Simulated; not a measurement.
The calculation used DFT PBE, scalar-relativistic, plane waves, PAW. All cells share a 420 eV cutoff and Γ-centred k meshes spaced at most about 0.3 Å⁻¹ (about 0.25 or finer for metals, 2π included). No spin polarisation.

Each guess is relaxed in cell and atoms at zero pressure, on a coarse mesh first where it starts far from rest and then on a converged one. The steps can't lower the symmetry of the start, but it can rise. Energies are static (0 K, no zero-point motion).

Two unrelaxed guesses for Ag₃F:

Guess 1.

```cif
data_structure
_symmetry_space_group_name_H-M 'P6/mmm'
_symmetry_Int_Tables_number 191
_cell_length_a 4.8014
_cell_length_b 4.8014
_cell_length_c 4.0244
_cell_angle_alpha 90.000
_cell_angle_beta 90.000
_cell_angle_gamma 120.000
_cell_volume 80.35
loop_
_atom_site_label
_atom_site_type_symbol
_atom_site_symmetry_multiplicity
_atom_site_Wyckoff_symbol
_atom_site_fract_x
_atom_site_fract_y
_atom_site_fract_z
_atom_site_occupancy
Ag1 Ag 3 g 0.50000 0.00000 0.50000 1
F1 F 1 a 0.00000 0.00000 0.00000 1
```

Guess 2.

```cif
data_structure
_symmetry_space_group_name_H-M 'Fm-3m'
_symmetry_Int_Tables_number 225
_cell_length_a 7.2952
_cell_length_b 7.2952
_cell_length_c 7.2952
_cell_angle_alpha 90.000
_cell_angle_beta 90.000
_cell_angle_gamma 90.000
_cell_volume 388.24
loop_
_atom_site_label
_atom_site_type_symbol
_atom_site_symmetry_multiplicity
_atom_site_Wyckoff_symbol
_atom_site_fract_x
_atom_site_fract_y
_atom_site_fract_z
_atom_site_occupancy
Ag1 Ag 8 c 0.25000 0.75000 0.75000 1
Ag2 Ag 4 b 0.50000 0.00000 0.00000 1
F1 F 4 a 0.00000 0.00000 0.00000 1
```

Problem. Which guess leads to the lower structure, and by how much?

Solution. Guess 2 ends lower, by 169 meV/atom. Guess 1: P6/mmm at 20.1 Å³/atom → P6/mmm at 17.9 Å³/atom; Guess 2: Fm-3m at 24.3 Å³/atom → Fm-3m (BiF3 (D0_3) type) at 16.6 Å³/atom. Counting Ag atoms around F (those within 1.25 times the shortest such distance or 1.15 times the sum of covalent radii; a plus sign parts nearer from farther groups; the shortest distance is added where it is long for a bond), the end of guess 1 has F 12 from 3.1 Å and the end of guess 2 has F 8+6 from 2.8 Å. End of guess 1. Conventional cell: a = 5.458 Å, c = 2.777 Å. Ag has 6 Ag at 2.73–2.78 Å and 4 F at 3.06 Å; F has 2 F at 2.78 Å and 12 Ag at 3.06 Å (long contacts). End of guess 2. Conventional cell: a = 6.432 Å. Ag on a site of symmetry -43m is surrounded by 4 Ag at 2.79 Å, 4 F at 2.79 Å and 6 Ag at 3.22 Å; Ag on a site of symmetry m-3m is surrounded by 8 Ag at 2.79 Å and 6 F at 3.22 Å; around F lie 8 Ag at 2.79 Å and 6 Ag at 3.22 Å.

Ends held by symmetry can be saddle points. Neither end is the lowest form computed: that has space group R-3c (No. 167) and lies 85 meV/atom below the better end. A magnetic state wasn't ruled out in cells without spin, among them Fm-3m, P6/mmm. Some types were kept out of the candidates beforehand, so the set may lack a known form.
